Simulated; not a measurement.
# Structure relaxation of Be3Te2

Theory: DFT PBE, scalar-relativistic, plane waves, PAW. Cutoff 420 eV, Γ-centred k mesh, Gaussian smearing, no spin polarisation in the final step.

The start puts Be3Te2 on the sites of a reported Mg3P2 cell (Pn-3m, No. 224), with Te in place of P, Be in place of Mg, at a guessed volume.

```
CELL_PARAMETERS angstrom
5.87864 0.00000 0.00000
0.00000 5.87864 0.00000
0.00000 0.00000 5.87864
ATOMIC_POSITIONS crystal
Be 0.00000 0.50000 0.50000
Be 0.00000 0.50000 0.00000
Be 0.50000 0.00000 0.50000
Be 0.00000 0.00000 0.50000
Be 0.50000 0.00000 0.00000
Be 0.50000 0.50000 0.00000
Te 0.25000 0.25000 0.25000
Te 0.25000 0.75000 0.75000
Te 0.75000 0.75000 0.25000
Te 0.75000 0.25000 0.75000
```

Cell and atoms relax at zero pressure; the relaxation can't lower the symmetry of the start.

Energies over the elements count from the elements' standard structures at the same level, with no empirical corrections.

Question: Describe the relaxed structure.

Answer: It keeps Pn-3m (No. 224). Conventional cell: a = 5.921 Å. Be has 4 Te at 2.56 Å and 4 Be at 2.96 Å; Te has 6 Be at 2.56 Å.

Space group Pn-3m:1 (No. 224). a = 5.921 Å, b = 5.921 Å, c = 5.921 Å, α = 90.00°, β = 90.00°, γ = 90.00°
| atom | site | symmetry | x | y | z |
| --- | --- | --- | --- | --- | --- |
| Be | 6d | -42.m | 0.0000 | 0.5000 | 0.5000 |
| Te | 4b | .-3m | 0.2500 | 0.2500 | 0.2500 |

Question: What are its volume, energy, density and gap?

Answer: The volume per atom is 20.75 Å³, the density is 4.52 g/cm³ and the energy over the elements is 0.56 eV/atom. The gap on the 6×6×6 mesh is 0 eV (a metal).

The final run used a 6×6×6 mesh on its 10-atom cell and 0.10 eV smearing. The k mesh leaves about 4 meV/atom of noise in metals. Spin–orbit coupling is left out. Symmetry constrained the relaxation, so the result can be a saddle point.

Cost: 2 runs of about 1.1 core-minutes in all, on Arm Neoverse V2 (shared hosts).